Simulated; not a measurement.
Input

```yaml
crystal:
  lattice:
    - [-1.97365754, 1.97365754, 1.97365754]
    - [1.97365754, -1.97365754, 1.97365754]
    - [1.97365754, 1.97365754, -1.97365754]
  atoms:
    - { symbol: Lu, position: [0.0, 0.0, 0.0] }
hamiltonian:
  xc: revpbe
  pseudopotentials:
    kind: paw
    paw:
      Lu: "pseudopotentials/Lu.paw"
basis:
  ecutwfc: 420
  fft_grid_basis: typed
kpoints:
  mp_grid: { grid: [18, 18, 18], shift: [0, 0, 0] }
magnetization:
  spin_polarized: false
scf:
  occupations: { method: fermi_dirac, width: 0.1 }
```

and its output:

```
Engine: dft, aarch64-unknown-linux-gnu
Pseudopotentials: kind: paw
Pseudopotential: Lu, paw, valence charge 25, recommended cutoff 420 eV (normal) 
Functional definition: revPBE
  parameter kappa = 1.245
  parameter beta = 0.06672455060314922
  exchange = pbe_x(kappa = kappa, mu = beta*pi^2/3)
  correlation = pbe_c(beta = beta)
Crystal: 1 atoms, lattice volume = 30.752 Å³
Basis set: ecut = 420 eV, 603 PW (Γ)
Bands: 17, of which v1, the nominal top of the filled ones, is band 13 counted from 1 (12 counted from 0)
Symmetry: 48 space group operations
Space group: Im-3m (ITA 229), of the structure as read, at distance tolerance 3.1e-5 Å
k-points: 195 of 5832
Non-local potential: Lu, projectors of the file, l = 0: 3, l = 1: 2, l = 2: 2, l = 3: 3
PAW form: soft (Blöchl's): semilocal exchange-correlation on the pseudo side does not see the compensation charge
PAW frozen core: Lu, regenerated for the run's functional, and the local potential with it (the file was generated under x = pbe(κ = 0.804, μ = 0.2195149727645171), c = pbe(β = 0.06672455060314922))
PAW one-centre angular grid: Lu, 590 points (default); XC on 64 Gauss nodes
Initial density: superposition of atomic densities (neutral atoms: chi_scale 0, normalization atom), corrected by the library's trained network
Initial wavefunctions: pseudopotential atomic-orbital guess
Functional: x = revpbe(κ = 1.245, μ = 0.2195149727645171), c = pbe(β = 0.06672455060314922)
SCF iter   1: F=—  HF=-14741.100330 eV  |F-HF|=—  |Δ(HF+E_count)|=         —  Δρ=2.69e-3  dr2=1.33e-3  ethr=1.77e-3  ⟨swp⟩=5.4  Hψ=18081  notcnv=0
SCF iter   2: F=—  HF=-14741.098738 eV  |F-HF|=—  |Δ(HF+E_count)|=   1.59e-3  Δρ=1.79e-3  dr2=8.12e-4  ethr=5.33e-6  ⟨swp⟩=3.4  Hψ=10206  notcnv=0
SCF iter   3: F=—  HF=-14741.097440 eV  |F-HF|=—  |Δ(HF+E_count)|=   1.30e-3  Δρ=1.31e-3  dr2=4.15e-4  ethr=3.25e-6  ⟨swp⟩=2.6  Hψ=6638  notcnv=0
SCF iter   4: F=—  HF=-14741.097470 eV  |F-HF|=—  |Δ(HF+E_count)|=   3.00e-5  Δρ=9.01e-4  dr2=1.76e-4  ethr=1.66e-6  ⟨swp⟩=2.8  Hψ=7036  notcnv=0
SCF iter   5: F=—  HF=-14741.097537 eV  |F-HF|=—  |Δ(HF+E_count)|=   6.66e-5  Δρ=2.37e-4  dr2=8.64e-6  ethr=7.06e-7  ⟨swp⟩=2.8  Hψ=5971  notcnv=0
SCF iter   6: F=—  HF=-14741.097505 eV  |F-HF|=—  |Δ(HF+E_count)|=   3.25e-5  Δρ=1.15e-4  dr2=1.25e-6  ethr=3.46e-8  ⟨swp⟩=3.1  Hψ=6869  notcnv=0
SCF iter   7: F=—  HF=-14741.097477 eV  |F-HF|=—  |Δ(HF+E_count)|=   2.80e-5  Δρ=2.68e-5  dr2=6.37e-8  ethr=4.00e-10  ⟨swp⟩=3.2  Hψ=16705  notcnv=0
SCF iter   8: F=-14741.097476 eV  HF=-14741.097476 eV  |F-HF|=5.02e-8  |Δ(HF+E_count)|=   7.64e-7  Δρ=5.70e-6  dr2=2.02e-9  ethr=2.55e-10  ⟨swp⟩=4.0  Hψ=10876  notcnv=0
SCF 1 converged in 8 iterations: F = -14741.097476 eV  dr2 = 2.02e-9
SCF converged after 8 iterations
Free energy (F): -14741.097476 eV
Harris-Foulkes:  -14741.097476 eV  (|F-HF|=5.02e-8)
Internal energy: -14741.025754 eV  (E = F + TS)
E sigma→0 (E₀):  -14741.061615 eV
Entropy (-TS):   -0.071722 eV (-71.722 meV/atom)
Fermi energy:    13.109922 eV
--- Per-component energies (eV) ---
  E_band       = -26.542622
  E_kinetic    = 416.492640
  E_local      = -6853.175055  (includes V_loc(G=0)·N_el)
  E_nonlocal   = 575.781710
  E_hartree    = 2869.080124
  E_xc         = -217.571440
  E_vxc        = -256.959679  (∫ρ·V_xc dr)
  E_paw        = -7382.838790  (= ΣΔE_a)
  E_vpaw       = 353.157173  (= ΣTr[D̂ρ^β])
  E_aug_tail   = 0.000038  (compensation charges beyond the density's cutoff)
  E_ewald      = -4148.680054
  E_core_change = -0.114926  (= ΣΔE_core)
  E_smearing   = -0.071722  (= −TS)
  E_closure    = 0.000000  (closes the sum)
  Σ components = -14741.097476   (vs F -14741.097476, Δ=0.00e0)
```

Time and hardware: the run behind this needed 2.9 s of wall time on 2 threads of Arm Neoverse V1. The host was shared, and the program was a development build.
